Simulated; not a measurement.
# TePd (P-6m2): reference runs

Aim: a first look at TePd with PBE, on the cell as given and on a disturbed one.

Program: an electronic-structure code. These are calculated values, not measurements. Logs are shortened: lines on timing, memory, paths and dates and some standing lists are left out, and cuts for length are marked.

### 1 Starting point

Symmetry: P-6m2, No. 187, hexagonal system. Conventional cell: a = 4.035 Å, b = 4.035 Å, c = 3.938 Å, α = 90.00°, β = 90.00°, γ = 120.00°. Pd (site symmetry -6m2) has 6 Te at 3.05 Å as nearest neighbours. Te (site symmetry -6m2) is surrounded by 6 Pd at 3.05 Å.

Measurements of this composition are mostly on another form, of space group No. 194.

### 2 Single point, PBE

File input.yaml:

```yaml
crystal:
  lattice:
    - [4.03477234, 0.0, 0.0]
    - [-2.01738617, 3.49421534, 0.0]
    - [0.0, 0.0, 3.9377379]
  atoms:
    - { symbol: Pd, position: [0.0, 0.0, 0.0] }
    - { symbol: Te, position: [0.6666666667, 0.3333333333, 0.5] }
kpoints:
  mp_grid: { grid: [8, 8, 7] }
scf:
  occupations: { method: fermi_dirac, width: 0.05 }
hamiltonian:
  xc: pbe
  pseudopotentials: { kind: all_electron, lapw: { basis_error: 0.001 } }
output:
  forces: true
  stress: true
  eigenvalues: true
  populations: true
```

Potentials or basis: all-electron LAPW, scalar-relativistic.

Run with:

```bash
> dft run input.yaml --threads 1 --pin off --max-ram 3072MiB --backend cpu --events-out ev --progress --plain --runs-dir out
```

The program printed:

```text
Warning: RAYON_NUM_THREADS=1 ignored (pool sized by the plan → 1); use --threads N
Pd: projections on atomic orbitals take those of the free atom 1s2 2s2 2p6 3s2 3p6 3d10 4s2 4p6 4d10, of charge +0.00 (hamiltonian.pseudopotentials.projection_atoms)
Te: projections on atomic orbitals take those of the free atom 1s2 2s2 2p6 3s2 3p6 3d10 4s2 4p6 4d10 5s2 5p4, of charge +0.00 (hamiltonian.pseudopotentials.projection_atoms)
LAPW: plane waves up to 7.330 Å⁻¹, error target 1.0e-3 eV per atom; small_component_spin mean_spin; Pd in spheres of 1.546 Å, 18 of its electrons in bands, Dirac shells []; Te in spheres of 1.504 Å, 24 of its electrons in bands, Dirac shells [] (how accurate: hamiltonian.pseudopotentials.lapw.basis_error, Limitations)
Engine: dft, x86_64-unknown-linux-gnu
Pseudopotentials: kind: all_electron
Pseudopotential: Pd, LAPW, valence charge 18, lapw/all_electron/scalar/gaussian/Pd, Koelling and Harmon's equation, gaussian nucleus
Pseudopotential: Te, LAPW, valence charge 24, lapw/all_electron/scalar/gaussian/Te, Koelling and Harmon's equation, gaussian nucleus
Functional definition: PBE
  parameter kappa = 0.804
  parameter beta = 0.06672455060314922
  exchange = pbe_x(kappa = kappa, mu = beta*pi^2/3)
  correlation = pbe_c(beta = beta)
Crystal: 2 atoms, lattice volume = 55.516 Å³
Basis set: ecut = 204.68583186156368 eV, 393 PW (Γ), exchange–correlation at level 2
Bands: 26, of which v1, the nominal top of the filled ones, is band 21 counted from 1 (20 counted from 0)
Symmetry: 12 space group operations
Space group: P-6m2 (ITA 187), of the structure as read, at distance tolerance 3.8e-5 Å
k-points: 40 of 448 (time reversal used)
Non-local potential: Pd, projectors of the file, none
Non-local potential: Te, projectors of the file, none
Initial density: superposition of atomic densities (chi_scale 0.1, normalization cell, long waves kept (reshape's long-wave potential 0.00 eV rms))
Initial wavefunctions: plane waves of lowest kinetic energy (no species holds an atomic orbital)
Functional: x = pbe(κ = 0.804, μ = 0.2195149727645171), c = pbe(β = 0.06672455060314922)
iter 1 solved again at ethr=5.53e-3 eV; its pass at ethr=1.00e-1 eV (dr2=2.32e0 eV) is discarded
SCF iter   1: F=—  HF=-322192.467922 eV  |F-HF|=—  |Δ(HF+E_count)|=         —  Δρ=4.44e-2  dr2=2.33e0  ethr=5.53e-3  ⟨swp⟩=2.0  Hψ=6934  notcnv=0
preconditioner: auto → LDOS  [metal: Δε(μ)=0.042 eV  Ē_g=7.730 eV  σ=0.050 eV  W_gap=0.20  n_scr=20 (ndim 8)  ℏωp=19.9 eV  f_vac=0.074  D(μ)=1.95/eV (n_scr^D=20)  β→1.0]
iter 2 solved again at ethr=1.61e-4 eV; its pass at ethr=5.53e-3 eV (dr2=6.77e-2 eV) is discarded
SCF iter   2: F=—  HF=-322191.250988 eV  |F-HF|=—  |Δ(HF+E_count)|=    1.22e0  Δρ=8.75e-3  dr2=6.78e-2  ethr=1.61e-4  ⟨swp⟩=2.0  Hψ=5453  notcnv=0
SCF iter   3: F=—  HF=-322190.889613 eV  |F-HF|=—  |Δ(HF+E_count)|=   3.61e-1  Δρ=5.45e-3  dr2=3.21e-2  ethr=1.61e-4  ⟨swp⟩=3.0  Hψ=3668  notcnv=0
SCF iter   4: F=—  HF=-322190.838538 eV  |F-HF|=—  |Δ(HF+E_count)|=         —  Δρ=1.62e-3  dr2=2.92e-3  ethr=7.64e-5  ⟨swp⟩=2.0  Hψ=3055  notcnv=0
the basis was enlarged: its passes take 181.6 KiB over the memory plan, 1 of 1 planned eigensolver slots
SCF iter   5: F=—  HF=-322190.836898 eV  |F-HF|=—  |Δ(HF+E_count)|=   1.64e-3  Δρ=3.26e-4  dr2=9.86e-5  ethr=6.95e-6  ⟨swp⟩=2.0  Hψ=3054  notcnv=0
SCF iter   6: F=—  HF=-322190.836874 eV  |F-HF|=—  |Δ(HF+E_count)|=   2.37e-5  Δρ=8.62e-5  dr2=4.54e-6  ethr=2.35e-7  ⟨swp⟩=2.0  Hψ=3053  notcnv=0
SCF iter   7: F=—  HF=-322190.836875 eV  |F-HF|=—  |Δ(HF+E_count)|=   8.99e-7  Δρ=2.15e-5  dr2=1.48e-7  ethr=1.08e-8  ⟨swp⟩=2.6  Hψ=3077  notcnv=0
SCF iter   8: F=-322190.836876 eV  HF=-322190.836876 eV  |F-HF|=8.15e-10  |Δ(HF+E_count)|=   5.15e-7  Δρ=2.37e-6  dr2=2.93e-9  ethr=3.53e-10  ⟨swp⟩=3.0  Hψ=3344  notcnv=0
SCF 1 converged in 8 iterations: F = -322190.836876 eV  dr2 = 2.93e-9
SCF converged after 8 iterations
Free energy (F): -322190.836876 eV
Harris-Foulkes:  -322190.836876 eV  (|F-HF|=8.15e-10)
Internal energy: -322190.821502 eV  (E = F + TS)
E sigma→0 (E₀):  -322190.829189 eV
Entropy (-TS):   -0.015374 eV (-7.687 meV/atom)
Fermi energy:    11.621967 eV
--- Per-component energies (eV) ---
  E_band       = -1380.025973
  E_kinetic    = 338538.931214
  E_xc         = -8711.461631
  E_electrostatic = -652018.291085  (all electrons and nuclei)
  E_smearing   = -0.015374  (= −TS)
  E_closure    = 0.000000  (closes the sum)
  E_atoms      = -322184.197872  (free atoms, spherical and without spin; not in F)
  Σ components = -322190.836876   (vs F -322190.836876, Δ=0.00e0)
  Basis errors (estimates in eV, not in F): energy 3.5e-4 per atom: plane waves 3.1e-4 (1.7e-4 summed), levels above the bands 3.6e-74, relativity 6.2e-8, radial functions 3.6e-5, core shells 2.1e-7; eigenvalues (radial functions only) 6.5e-7; not estimated: angular momenta, meshes, grids; target (lapw.basis_error) 1.0e-3; muffin-tin radii Pd 1.546 Å, Te 1.504 Å
--- Forces (eV/Å), atoms counted from 1 ---
  atom   1  Pd    -0.00000000    -0.00000000     0.00000000
  atom   2  Te     0.00000000    -0.00000000     0.00000000
  max |Σ_I F_I| component: 2.08e-17 eV/Å
--- Stress (GPa, compression-positive) ---
       -9.512314       0.000000       0.000000
        0.000000      -9.512314       0.000000
        0.000000       0.000000     -14.403614
  P = ⅓ Tr σ = -11.1427 GPa (-111.427 kbar)
--- Band table (eV; the first three rows and the last of 40) ---
  k-point 0: bands = ["-148.2077", "-98.2429", "-98.2429", "-98.2369", "-72.0776", "-37.9033", "-37.7941", "-37.7941", "-25.5481", "-25.5481", "-25.5438", "-25.5397", "-25.5397", "-0.2513", "9.0205", "9.0205", "9.1294", "9.7528", "9.7528", "10.5457", "12.3810", "12.3810", "13.2481", "17.8027", "18.3803", "18.3803"]
  k-point 1: bands = ["-148.2077", "-98.2429", "-98.2429", "-98.2369", "-72.0776", "-37.9038", "-37.7940", "-37.7940", "-25.5481", "-25.5481", "-25.5429", "-25.5399", "-25.5399", "-0.1394", "8.7539", "9.0622", "9.0622", "9.6836", "9.6836", "9.9442", "12.4332", "12.4332", "14.2507", "18.3327", "18.5633", "18.5633"]
  k-point 2: bands = ["-148.2077", "-98.2429", "-98.2429", "-98.2369", "-72.0776", "-37.9049", "-37.7940", "-37.7940", "-25.5482", "-25.5482", "-25.5410", "-25.5402", "-25.5402", "0.1413", "7.5046", "9.1220", "9.1220", "9.5928", "9.5928", "9.9074", "12.5024", "12.5024", "15.5119", "19.0858", "19.1371", "19.1371"]
  k-point 39: bands = ["-148.2077", "-98.2429", "-98.2429", "-98.2369", "-72.0775", "-37.9054", "-37.7959", "-37.7953", "-25.5467", "-25.5456", "-25.5415", "-25.5411", "-25.5375", "1.1356", "7.6100", "7.7510", "8.6159", "9.7947", "10.1017", "10.2438", "11.0023", "11.9477", "13.1316", "14.9283", "19.1941", "21.4554"]
--- Löwdin populations: 2 sites ---
  site symbol       q [e]
     0     Pd     45.3324
     1     Te     52.4561
  spilling = 0.002159 (of n_electrons = 98.000000)
```

Run time: 37 s. Hardware: 1 thread of Intel Xeon at 2.50GHz (Skylake/Cascade Lake), shared host; peak memory 0.35 GiB.

Results:

| Quantity | Value |
| --- | --- |
| Free energy | -322190.8369 eV |
| Pressure | -11.1 GPa |
| Band gap on the k mesh | none (metal or under the smearing width) |
| Loewdin charges | Pd +0.67; Te -0.46 e |

Caveat: the atomic charges don't sum to the cell's charge.

### 3 Single point, PBE (atoms moved at random, drawn with an rms of 0.05 Å)

input.yaml, as its differences from that of step 2:

```diff
@@ -6,4 +6,4 @@
   atoms:
-    - { symbol: Pd, position: [0.0, 0.0, 0.0] }
-    - { symbol: Te, position: [0.6666666667, 0.3333333333, 0.5] }
+    - { symbol: Pd, position: [0.008341, 0.003235, -0.013434] }
+    - { symbol: Te, position: [0.651629, 0.329469, 0.50535] }
 kpoints:
```

Potentials or basis: all-electron LAPW, scalar-relativistic.

Run with:

```bash
> dft run input.yaml --threads 1 --pin off --max-ram 3072MiB --backend cpu --events-out ev --progress --plain --runs-dir out
```

The program printed:

```text
Warning: RAYON_NUM_THREADS=1 ignored (pool sized by the plan → 1); use --threads N
Pd: projections on atomic orbitals take those of the free atom 1s2 2s2 2p6 3s2 3p6 3d10 4s2 4p6 4d10, of charge +0.00 (hamiltonian.pseudopotentials.projection_atoms)
Te: projections on atomic orbitals take those of the free atom 1s2 2s2 2p6 3s2 3p6 3d10 4s2 4p6 4d10 5s2 5p4, of charge +0.00 (hamiltonian.pseudopotentials.projection_atoms)
LAPW: plane waves up to 7.674 Å⁻¹, error target 1.0e-3 eV per atom; small_component_spin mean_spin; Pd in spheres of 1.485 Å, 18 of its electrons in bands, Dirac shells []; Te in spheres of 1.455 Å, 24 of its electrons in bands, Dirac shells [] (how accurate: hamiltonian.pseudopotentials.lapw.basis_error, Limitations)
[... 9 set-up lines as earlier in the session ...]
Crystal: 2 atoms, lattice volume = 55.516 Å³
Basis set: ecut = 224.36793120156403 eV, 405 PW (Γ), exchange–correlation at level 2
[... 33 lines left out ...]
  E_electrostatic = -652018.410190  (all electrons and nuclei)
  E_smearing   = -0.014628  (= −TS)
  E_closure    = 0.000000  (closes the sum)
  E_atoms      = -322184.197872  (free atoms, spherical and without spin; not in F)
  Σ components = -322190.843671   (vs F -322190.843671, Δ=0.00e0)
  Basis errors (estimates in eV, not in F): energy 3.7e-4 per atom: plane waves 3.4e-4 (1.8e-4 summed), levels above the bands 3.1e-74, relativity 4.0e-8, radial functions 3.4e-5, core shells 6.6e-7; eigenvalues (radial functions only) 6.1e-7; not estimated: angular momenta, meshes, grids; target (lapw.basis_error) 1.0e-3; muffin-tin radii Pd 1.485 Å, Te 1.455 Å
--- Forces (eV/Å), atoms counted from 1 ---
  atom   1  Pd     0.05003566     0.01852597    -0.11411502
  atom   2  Te    -0.05003468    -0.01852542     0.11411135
  max |Σ_I F_I| component: 3.67e-6 eV/Å
--- Stress (GPa, compression-positive) ---
       -9.520501      -0.545241      -0.135802
       -0.545241      -9.235269      -0.051233
       -0.135802      -0.051233     -14.214048
  P = ⅓ Tr σ = -10.9899 GPa (-109.899 kbar)
--- Band table (eV; the first three rows and the last of 226) ---
  k-point 0: bands = ["-148.2029", "-98.2406", "-98.2360", "-98.2322", "-72.0843", "-37.9098", "-37.8267", "-37.7752", "-25.5448", "-25.5437", "-25.5386", "-25.5372", "-25.5339", "-0.2533", "8.9883", "9.0266", "9.1011", "9.6858", "9.7913", "10.5889", "12.2916", "12.4744", "13.2576", "17.7731", "18.2724", "18.5340"]
  k-point 1: bands = ["-148.2029", "-98.2406", "-98.2360", "-98.2322", "-72.0843", "-37.9103", "-37.8267", "-37.7752", "-25.5447", "-25.5437", "-25.5379", "-25.5373", "-25.5340", "-0.1415", "8.7272", "9.0442", "9.0485", "9.6262", "9.7231", "9.9749", "12.3962", "12.4811", "14.2597", "18.2990", "18.4857", "18.6867"]
  k-point 2: bands = ["-148.2029", "-98.2406", "-98.2360", "-98.2322", "-72.0843", "-37.9114", "-37.8266", "-37.7751", "-25.5446", "-25.5438", "-25.5378", "-25.5360", "-25.5344", "0.1389", "7.4971", "9.0287", "9.1711", "9.5794", "9.6107", "9.9056", "12.4505", "12.5726", "15.5206", "19.0618", "19.1310", "19.1724"]
  k-point 225: bands = ["-148.2029", "-98.2406", "-98.2360", "-98.2322", "-72.0842", "-37.9120", "-37.8275", "-37.7771", "-25.5435", "-25.5410", "-25.5391", "-25.5350", "-25.5330", "1.0621", "7.4798", "7.8459", "8.4579", "10.0493", "10.0568", "10.2310", "10.7431", "12.7171", "12.8831", "16.5507", "17.7602", "19.2166"]
--- Löwdin populations: 2 sites ---
  site symbol       q [e]
     0     Pd     45.3321
     1     Te     52.4560
  spilling = 0.002162 (of n_electrons = 98.000000)
```

It took 3.1 min on 1 thread of Intel Xeon at 2.50GHz (Skylake/Cascade Lake), shared host; peak memory 0.69 GiB.

Results:

| Quantity | Value |
| --- | --- |
| Free energy | -322190.8437 eV |
| Pressure | -11.0 GPa |
| Largest force | 0.126 eV/Å |
| Band gap on the k mesh | none (metal or under the smearing width) |
| Loewdin charges | Pd +0.67; Te -0.46 e |

Forces on the atoms (eV/Å):
```
Pd   0.050  0.019 -0.114
Te  -0.050 -0.019  0.114
```

Stress tensor (GPa, compression positive):
```
 -9.52  -0.55  -0.14
 -0.55  -9.24  -0.05
 -0.14  -0.05 -14.21
```

Caveat: the atomic charges don't sum to the cell's charge.
